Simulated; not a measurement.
# The MXene Ta3N2: bands and core levels, part 4 of 5

Wanted: the XPS lines and the band structure of the MXene Ta3N2.

DFT, PBE, plane-wave PAW, default files, scalar-relativistic (the session's first sound run).

So far, work function, upper face (eV): step 2 (relaxing the atoms, PBE) 4.89; step 3 (bands by layer, PBE) 4.94; step 4 (with spin–orbit coupling, PBE spin-orbit) 4.94; step 5 (with PBEsol) 5.03.

**6. Z+1 stand-in on atom 1**

This step: DFT, PBE, plane-wave PAW, default files, scalar-relativistic.

System of this step: Ta11WN8. The cell holds 20 atoms: 1 W, 11 Ta and 8 N. Cell: a = 6.112 Å, b = 6.112 Å, c = 19.800 Å, α = 90.0°, β = 90.0°, γ = 120.0°. It derives from Ta3N2. Regions: L1, 4 atoms (1 W and 3 Ta); L2, 4 atoms (4 N); L3, 4 atoms (4 Ta); in, 4 atoms (4 N); rest, 4 atoms (4 Ta). Vacuum lies along c.

An atom with a screened core hole acts much like the next element, so total energies with that element on different sites give core-level shifts. The cell is repeated 2×2×1 to part the stand-in from its images.

input.yaml

```yaml
crystal:
  lattice:
    - [6.111648749, 0.0, 0.0]
    - [-3.0558243745, 5.2928430757, 0.0]
    - [0.0, 0.0, 19.8]
  atoms:
    - { symbol: W, position: [0.1666666667, 0.3333333333, 0.6284213286], spin: 0.6 }
    - { symbol: Ta, position: [0.1666666667, 0.8333333333, 0.6284213286], spin: 0.6 }
    - { symbol: Ta, position: [0.6666666667, 0.3333333333, 0.6284213286], spin: 0.6 }
    - { symbol: Ta, position: [0.6666666667, 0.8333333333, 0.6284213286], spin: 0.6 }
    - { symbol: "N", position: [0.0, 0.0, 0.5654276042] }
    - { symbol: "N", position: [0.0, 0.5, 0.5654276042] }
    - { symbol: "N", position: [0.5, 0.0, 0.5654276042] }
    - { symbol: "N", position: [0.5, 0.5, 0.5654276042] }
    - { symbol: Ta, position: [0.3333333333, 0.1666666667, 0.5], spin: 0.6 }
    - { symbol: Ta, position: [0.3333333333, 0.6666666667, 0.5], spin: 0.6 }
    - { symbol: Ta, position: [0.8333333333, 0.1666666667, 0.5], spin: 0.6 }
    - { symbol: Ta, position: [0.8333333333, 0.6666666667, 0.5], spin: 0.6 }
    - { symbol: "N", position: [0.1666666667, 0.3333333333, 0.4345723958] }
    - { symbol: "N", position: [0.1666666667, 0.8333333333, 0.4345723958] }
    - { symbol: "N", position: [0.6666666667, 0.3333333333, 0.4345723958] }
    - { symbol: "N", position: [0.6666666667, 0.8333333333, 0.4345723958] }
    - { symbol: Ta, position: [0.0, 0.0, 0.3715786714], spin: 0.6 }
    - { symbol: Ta, position: [0.0, 0.5, 0.3715786714], spin: 0.6 }
    - { symbol: Ta, position: [0.5, 0.0, 0.3715786714], spin: 0.6 }
    - { symbol: Ta, position: [0.5, 0.5, 0.3715786714], spin: 0.6 }
magnetization:
  spin_polarized: true
kpoints:
  mp_grid: { grid: [6, 6, 1] }
scf:
  occupations: { method: fermi_dirac, width: 0.05 }
  n_extra_bands: 10
hamiltonian:
  xc: pbe
  pseudopotentials: { kind: paw }
output:
  forces: true
  write_potential: true
  volumetric_format: []
```

On the command line:

```bash
$ dft run input.yaml --threads 4 --pin off --max-ram 12288MiB --backend cpu --events-out ev --progress --plain --runs-dir out
```

Numbers of over 12 decimals in the logs are rounded to 6 here.

Log:

```text
Warning: the band count 109 (scf.n_extra_bands) hosts the net moment |M| = 7.2000 μB (N_el = 197) but caps the reachable moment at 2·n_bands − N_el = 21.0000 μB, below the 123 bands that the automatic rule leaves for it — a moment growing past the seed, or the majority channel's smearing tail, pins there with fewer empty majority states than that count leaves; raise or omit scf.n_extra_bands unless the cap is intended
[...]
Crystal: 20 atoms, lattice volume = 640.490 Å³
Basis set: ecut = 420 eV, 12553 PW (Γ), exchange–correlation on 90×90×270 points (8 copies of the dense FFT grid, shifted against one another)
Bands: 109, of which v1, the nominal top of the filled ones, is band 99 counted from 1 (98 counted from 0)
Symmetry: 6 space group operations
[...]
k-points: 7 of 36 (time reversal used)
[...]
Starting moments: Σ|m| = 7.2 μB on 12 of 20 sites
[...]
SCF iter   1: F=—  HF=-122730.505623 eV  |F-HF|=—  |Δ(HF+E_count)|=         —  Δρ=4.49e-2 (↑4.49e-2 ↓4.06e-2)  dr2=6.81e1  dr2_m=5.37e-1  M=1.118 μB ∫|m|=1.279 μB  β_m=0.30  ethr=3.10e-3  ⟨swp⟩=9.1  Hψ=7981  notcnv=0
[...]
SCF iter  14: F=-122713.907795 eV  HF=-122713.907795 eV  |F-HF|=8.44e-10  |Δ(HF+E_count)|=   4.38e-9  Δρ=2.00e-7 (↑1.75e-7 ↓2.00e-7)  dr2=1.39e-9  dr2_m=1.12e-10  M=-0.000 μB ∫|m|=0.000 μB  ethr=3.95e-12  ⟨swp⟩=11.9  Hψ=14008  notcnv=0
SCF 1 converged in 14 iterations: F = -122713.907795 eV  dr2 = 1.39e-9
[...]
SCF converged after 14 iterations
Magnetization: -0.0000 μB (98.5000 up, 98.5000 down)
Absolute magnetization: 0.0001 μB (∫|ρ↑−ρ↓|, with the PAW one-centre terms)
[...]
Per-site moments (μB) at R_I (Å): [(6.272981760811767e-6, 0.891266), (-2.182159241522095e-6, 0.891266), (-2.182159241463723e-6, 0.891266), (-2.1821592415439297e-6, 0.891266), (-1.2257297632954957e-6, 0.891266), (-1.2257297633390273e-6, 0.891266), (-2.3443089818116566e-6, 0.891266), (-1.2257297633023468e-6, 0.891266), (-4.863919603709296e-7, 0.902887), (-4.863919602968276e-7, 0.902887), (-4.863919602901675e-7, 0.90288 [...]
Free energy (F): -122713.907795 eV
[...]
Internal energy: -122713.798787 eV  (E = F + TS)
E sigma→0 (E₀):  -122713.853291 eV
Entropy (-TS):   -0.109008 eV (-5.450 meV/atom)
Fermi energy:    4.990311 eV
[...]
--- Forces (eV/Å), atoms counted from 1 ---
  atom   1  W     -0.00000000     0.00000000    -0.98378438
  atom   2  Ta    -0.03345365    -0.01931447     0.14466644
  atom   3  Ta     0.00000000     0.03862895     0.14466644
  atom   4  Ta     0.03345365    -0.01931447     0.14466644
  atom   5  N      0.00000000    -0.13190107     0.10854606
  atom   6  N     -0.11422968     0.06595054     0.10854606
  atom   7  N      0.00000000    -0.00000000     0.03662081
  atom   8  N      0.11422968     0.06595054     0.10854606
  atom   9  Ta     0.01752701    -0.01011922     0.08587073
  atom  10  Ta     0.00000000     0.02023845     0.08587073
  atom  11  Ta    -0.01752701    -0.01011922     0.08587073
  atom  12  Ta    -0.00000000    -0.00000000    -0.47887129
  atom  13  N      0.00000000     0.00000000     0.07743862
  atom  14  N      0.00122757     0.00070874    -0.02699373
  atom  15  N     -0.00000000    -0.00141747    -0.02699373
  atom  16  N     -0.00122757     0.00070874    -0.02699373
  atom  17  Ta     0.00000000    -0.04975203     0.08999615
  atom  18  Ta    -0.04308652     0.02487601     0.08999615
  atom  19  Ta     0.00000000    -0.00000000     0.14234977
  atom  20  Ta     0.04308652     0.02487601     0.08999615
  max |Σ_I F_I| component: 1.05e-5 eV/Å
--- Band table (eV; the first three rows and the last of 14) ---
  k-point 0 ↑: bands = [... 95 lower, 4.7623, 4.7623, 4.7695, 5.3837, 5.3837, 5.5036, 5.5179, 5.5179, ... 6 higher]
  k-point 1 ↑: bands = [... 95 lower, 4.6076, 4.6126, 4.6792, 4.9912, 5.2969, 5.4731, 5.5272, 5.5529, ... 6 higher]
  k-point 2 ↑: bands = [... 95 lower, 4.2545, 4.2709, 4.5072, 5.2166, 5.2641, 5.3205, 5.4109, 5.5993, ... 6 higher]
  k-point 6 ↓: bands = [... 95 lower, 3.9887, 4.7244, 4.7579, 4.7663, 4.8194, 4.9380, 4.9822, 5.3764, ... 6 higher]
```

The job ended after 35 s (4 threads of Intel Xeon Platinum 8488C (Sapphire Rapids), shared host; peak memory 2.3 GiB; 2.2 min of CPU time).

This step gave:

| Property | Result |
| --- | --- |
| free energy | -122713.9078 eV |
| energy at zero smearing | -122713.8533 eV |
| smearing term TS | 0.1090 eV |
| Fermi energy | 4.990 eV |
| symmetry operations | 6 |

**7. Z+1 stand-in on atom 5**

The density is converged from the given moments; the state reached depends on that start.

System of this step: Ta12N7O. The cell holds 20 atoms: 12 Ta, 1 O and 7 N. Cell: a = 6.112 Å, b = 6.112 Å, c = 19.800 Å, α = 90.0°, β = 90.0°, γ = 120.0°. It derives from Ta3N2. Regions: L1, 4 atoms (4 Ta); L2, 4 atoms (1 O and 3 N); L3, 4 atoms (4 Ta); in, 4 atoms (4 N); rest, 4 atoms (4 Ta). Vacuum lies along c.

The same swap on atom 5.

Changes to input.yaml since step 6:

```diff
@@ -6,3 +6,3 @@
   atoms:
-    - { symbol: W, position: [0.1666666667, 0.3333333333, 0.6284213286], spin: 0.6 }
+    - { symbol: Ta, position: [0.1666666667, 0.3333333333, 0.6284213286], spin: 0.6 }
     - { symbol: Ta, position: [0.1666666667, 0.8333333333, 0.6284213286], spin: 0.6 }
@@ -10,3 +10,3 @@
     - { symbol: Ta, position: [0.6666666667, 0.8333333333, 0.6284213286], spin: 0.6 }
-    - { symbol: "N", position: [0.0, 0.0, 0.5654276042] }
+    - { symbol: O, position: [0.0, 0.0, 0.5654276042] }
     - { symbol: "N", position: [0.0, 0.5, 0.5654276042] }
```

Log:

```text
[...]
Crystal: 20 atoms, lattice volume = 640.490 Å³
Basis set: ecut = 420 eV, 12553 PW (Γ), exchange–correlation on 90×90×270 points (8 copies of the dense FFT grid, shifted against one another)
Bands: 109, of which v1, the nominal top of the filled ones, is band 99 counted from 1 (98 counted from 0)
Symmetry: 6 space group operations
[...]
k-point 0 ↑: bands = [... 95 lower, 4.7828, 4.7992, 4.7992, 5.3203, 5.4524, 5.4524, 5.6116, 5.6116, ... 6 higher]
  k-point 1 ↑: bands = [... 95 lower, 4.6372, 4.6516, 4.7445, 5.0008, 5.4256, 5.4506, 5.4574, 5.5084, ... 6 higher]
  k-point 2 ↑: bands = [... 95 lower, 4.3195, 4.3367, 4.4540, 5.0694, 5.2807, 5.3476, 5.3820, 5.6207, ... 6 higher]
  k-point 6 ↓: bands = [... 95 lower, 4.0113, 4.5451, 4.8028, 4.8207, 5.0101, 5.0181, 5.0229, 5.2511, ... 6 higher]
[key lines of the parts left out:]
SCF converged after 13 iterations
Magnetization: 0.0000 μB (98.5000 up, 98.5000 down)
Free energy (F): -122443.682664 eV
Fermi energy:    5.008285 eV
```

The job ended after 34 s (4 threads; peak memory 2.2 GiB).

This step gave:

* free energy: -122443.6827 eV
* energy at zero smearing: -122443.6303 eV
* smearing term TS: 0.1048 eV
* Fermi energy: 5.008 eV

**8. Z+1 stand-in on atom 9**

The density is converged from the given moments; the state reached depends on that start.

System of this step: Ta11WN8. The cell holds 20 atoms: 11 Ta, 8 N and 1 W. Cell: a = 6.112 Å, b = 6.112 Å, c = 19.800 Å, α = 90.0°, β = 90.0°, γ = 120.0°. It derives from Ta3N2. Regions: L1, 4 atoms (4 Ta); L2, 4 atoms (4 N); L3, 4 atoms (1 W and 3 Ta); in, 4 atoms (4 N); rest, 4 atoms (4 Ta). Vacuum lies along c.

The same swap on atom 9.

Changes to input.yaml since step 7:

```diff
@@ -10,3 +10,3 @@
     - { symbol: Ta, position: [0.6666666667, 0.8333333333, 0.6284213286], spin: 0.6 }
-    - { symbol: O, position: [0.0, 0.0, 0.5654276042] }
+    - { symbol: "N", position: [0.0, 0.0, 0.5654276042] }
     - { symbol: "N", position: [0.0, 0.5, 0.5654276042] }
@@ -14,3 +14,3 @@
     - { symbol: "N", position: [0.5, 0.5, 0.5654276042] }
-    - { symbol: Ta, position: [0.3333333333, 0.1666666667, 0.5], spin: 0.6 }
+    - { symbol: W, position: [0.3333333333, 0.1666666667, 0.5], spin: 0.6 }
     - { symbol: Ta, position: [0.3333333333, 0.6666666667, 0.5], spin: 0.6 }
```

Log:

```text
[...]
Crystal: 20 atoms, lattice volume = 640.490 Å³
Basis set: ecut = 420 eV, 12553 PW (Γ), exchange–correlation on 90×90×270 points (8 copies of the dense FFT grid, shifted against one another)
Bands: 109, of which v1, the nominal top of the filled ones, is band 99 counted from 1 (98 counted from 0)
Symmetry: 12 space group operations
[...]
k-point 0 ↑: bands = [... 95 lower, 4.7833, 4.7833, 4.7902, 5.3211, 5.3430, 5.3430, 5.4964, 5.4964, ... 6 higher]
  k-point 1 ↑: bands = [... 95 lower, 4.6338, 4.6367, 4.7359, 5.0700, 5.3407, 5.4173, 5.4556, 5.4796, ... 6 higher]
  k-point 2 ↑: bands = [... 95 lower, 4.3098, 4.3173, 4.5051, 5.2113, 5.2931, 5.3534, 5.3898, 5.4415, ... 6 higher]
  k-point 6 ↓: bands = [... 95 lower, 4.0185, 4.7213, 4.7213, 4.8140, 4.8916, 4.9773, 4.9773, 5.3175, ... 6 higher]
[key lines of the parts left out:]
SCF converged after 12 iterations
Magnetization: 0.0000 μB (98.5000 up, 98.5000 down)
Free energy (F): -122712.983275 eV
Fermi energy:    4.990684 eV
```

It took 24 s on 4 threads; peak memory 2.4 GiB.

This step gave:

* free energy: -122712.9833 eV
* energy at zero smearing: -122712.9408 eV
* smearing term TS: 0.08496 eV
* Fermi energy: 4.991 eV
* symmetry operations: 12

**9. Z+1 stand-in on atom 13**

System of this step: Ta12N7O. The cell holds 20 atoms: 12 Ta, 7 N and 1 O. Its edges and angles: a = 6.112 Å, b = 6.112 Å, c = 19.800 Å, α = 90.0°, β = 90.0°, γ = 120.0°. It derives from Ta3N2. Regions: L1, 4 atoms (4 Ta); L2, 4 atoms (4 N); L3, 4 atoms (4 Ta); in, 4 atoms (1 O and 3 N); rest, 4 atoms (4 Ta). Vacuum lies along c.

The same swap on atom 13.

Changes to input.yaml since step 8:

```diff
@@ -14,3 +14,3 @@
     - { symbol: "N", position: [0.5, 0.5, 0.5654276042] }
-    - { symbol: W, position: [0.3333333333, 0.1666666667, 0.5], spin: 0.6 }
+    - { symbol: Ta, position: [0.3333333333, 0.1666666667, 0.5], spin: 0.6 }
     - { symbol: Ta, position: [0.3333333333, 0.6666666667, 0.5], spin: 0.6 }
@@ -18,3 +18,3 @@
     - { symbol: Ta, position: [0.8333333333, 0.6666666667, 0.5], spin: 0.6 }
-    - { symbol: "N", position: [0.1666666667, 0.3333333333, 0.4345723958] }
+    - { symbol: O, position: [0.1666666667, 0.3333333333, 0.4345723958] }
     - { symbol: "N", position: [0.1666666667, 0.8333333333, 0.4345723958] }
```

Log:

```text
[...]
Crystal: 20 atoms, lattice volume = 640.490 Å³
Basis set: ecut = 420 eV, 12553 PW (Γ), exchange–correlation on 90×90×270 points (8 copies of the dense FFT grid, shifted against one another)
Bands: 109, of which v1, the nominal top of the filled ones, is band 99 counted from 1 (98 counted from 0)
Symmetry: 6 space group operations
[...]
k-point 0 ↑: bands = [... 95 lower, 4.7828, 4.7992, 4.7992, 5.3203, 5.4524, 5.4524, 5.6116, 5.6116, ... 6 higher]
  k-point 1 ↑: bands = [... 95 lower, 4.6372, 4.6516, 4.7445, 5.0008, 5.4256, 5.4506, 5.4574, 5.5084, ... 6 higher]
  k-point 2 ↑: bands = [... 95 lower, 4.3195, 4.3367, 4.4540, 5.0694, 5.2807, 5.3476, 5.3820, 5.6207, ... 6 higher]
  k-point 6 ↓: bands = [... 95 lower, 4.0113, 4.5451, 4.8028, 4.8207, 5.0101, 5.0181, 5.0229, 5.2511, ... 6 higher]
[key lines of the parts left out:]
SCF converged after 13 iterations
Magnetization: 0.0000 μB (98.5000 up, 98.5000 down)
Free energy (F): -122443.682664 eV
Fermi energy:    5.008285 eV
```

The job ended after 38 s (4 threads; peak memory 2.2 GiB).

This step gave:

| Item | Value |
| --- | --- |
| free energy | -122443.6827 eV |
| energy at zero smearing | -122443.6303 eV |
| smearing term TS | 0.1048 eV |
| Fermi energy | 5.008 eV |
| symmetry operations | 6 |

**10. Z+1 stand-in on atom 17**

System of this step: Ta11WN8. The cell holds 20 atoms: 11 Ta, 8 N and 1 W. Its edges and angles: a = 6.112 Å, b = 6.112 Å, c = 19.800 Å, α = 90.0°, β = 90.0°, γ = 120.0°. It derives from Ta3N2. Regions: L1, 4 atoms (4 Ta); L2, 4 atoms (4 N); L3, 4 atoms (4 Ta); in, 4 atoms (4 N); rest, 4 atoms (1 W and 3 Ta). Vacuum lies along c.

The same swap on atom 17.

Changes to input.yaml since step 9:

```diff
@@ -18,3 +18,3 @@
     - { symbol: Ta, position: [0.8333333333, 0.6666666667, 0.5], spin: 0.6 }
-    - { symbol: O, position: [0.1666666667, 0.3333333333, 0.4345723958] }
+    - { symbol: "N", position: [0.1666666667, 0.3333333333, 0.4345723958] }
     - { symbol: "N", position: [0.1666666667, 0.8333333333, 0.4345723958] }
@@ -22,3 +22,3 @@
     - { symbol: "N", position: [0.6666666667, 0.8333333333, 0.4345723958] }
-    - { symbol: Ta, position: [0.0, 0.0, 0.3715786714], spin: 0.6 }
+    - { symbol: W, position: [0.0, 0.0, 0.3715786714], spin: 0.6 }
     - { symbol: Ta, position: [0.0, 0.5, 0.3715786714], spin: 0.6 }
```

Log:

```text
[...]
Crystal: 20 atoms, lattice volume = 640.490 Å³
Basis set: ecut = 420 eV, 12553 PW (Γ), exchange–correlation on 90×90×270 points (8 copies of the dense FFT grid, shifted against one another)
Bands: 109, of which v1, the nominal top of the filled ones, is band 99 counted from 1 (98 counted from 0)
Symmetry: 6 space group operations
[...]
k-point 0 ↑: bands = [... 95 lower, 4.7623, 4.7623, 4.7695, 5.3837, 5.3837, 5.5036, 5.5179, 5.5179, ... 6 higher]
  k-point 1 ↑: bands = [... 95 lower, 4.6076, 4.6126, 4.6792, 4.9912, 5.2969, 5.4731, 5.5272, 5.5529, ... 6 higher]
  k-point 2 ↑: bands = [... 95 lower, 4.2545, 4.2709, 4.5072, 5.2166, 5.2641, 5.3205, 5.4109, 5.5993, ... 6 higher]
  k-point 6 ↓: bands = [... 95 lower, 3.9887, 4.7244, 4.7579, 4.7663, 4.8194, 4.9380, 4.9822, 5.3764, ... 6 higher]
[key lines of the parts left out:]
SCF converged after 14 iterations
Magnetization: -0.0000 μB (98.5000 up, 98.5000 down)
Free energy (F): -122713.907795 eV
Fermi energy:    4.990311 eV
```

The job ended after 37 s (4 threads; peak memory 2.2 GiB).

Numbers from this step:

```yaml
free_energy: -122713.9078 eV
energy_at_zero_smearing: -122713.8533 eV
smearing_term_ts: 0.1090 eV
fermi_energy: 4.990 eV
```

**11. Shifts from the Z+1 runs**

An atom with a screened core hole acts like the next element, so the difference of two such total energies is the shift between the two sites; positive is more bound. Shifts count from the last listed atom of each element.

```tsv
atom	region	replaced by	shell meant	free energy (eV)	shift (eV)
Ta1	layer 1	W	4f	-122713.908	-0.00
Ta9	layer 3	W	4f	-122712.983	+0.92
Ta17	other layers	W	4f	-122713.908	+0.00
N5	layer 2	O	1s	-122443.683	-0.00
N13	inner group	O	1s	-122443.683	+0.00
```

The stand-in's nearest image is 6.1 Å away. The method gives no absolute levels and the same shift for every shell of an atom. Sites with equal energies can be equivalent by symmetry.

(Continued in part 5 of 5.)

[Logs are printed without paths, hosts, clocks, repeated set-up lines and the standing remarks that a program may print on its own settings, such as how far it seeks lower states.]

[Hosts, paths, dates, database ids (printed as entryN), source tags and the programs' standing remarks are cut or masked in the printed files.]

[Maps of the electrostatic potential energy from the program leave out the sawtooth potential of an applied field or a dipole correction, so their vacuum need not be flat; work functions include it.]
